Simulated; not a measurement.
# Trial structure types under relaxation

The calculation used DFT PBE, scalar-relativistic, plane waves, PAW. Settings: cutoff 420 eV, Γ-centred meshes no coarser than 0.19 Å⁻¹ for metals and 0.3 Å⁻¹ for insulators (2π included), Gaussian smearing.

Each formula is placed on the named type at a guessed volume, then cell and atoms relax at zero pressure without lowering the symmetry. Keeping the type says nothing about stability against other structures or lower symmetry. Neighbours of unlike kind are counted within 25 % of the shortest distance of their pair. The atoms listed around a site end at a clear gap in distance instead, so their number can differ.

Spin–orbit coupling is left out.

**Question.** Does BPb keep the nickel arsenide type (P6_3/mmc, No. 194), with B for Ni, Pb for As?

**Answer.** Yes: a = 3.953 Å, c = 5.569 Å. B is coordinated by 6 Pb at 2.67 Å and 2 B at 2.78 Å; around Pb lie 6 B at 2.67 Å.

**Question.** BPb on the wurtzite type (P6_3mc, No. 186), with B for Zn, Pb for O: does the type hold?

**Answer.** Yes: a = 3.826 Å, c = 6.608 Å. B is coordinated by 4 Pb at 2.35–2.41 Å; Pb is coordinated by 4 B at 2.35–2.41 Å.

Cost: 2 runs of about 3 core-minutes in all, on Arm Neoverse V2 (shared hosts).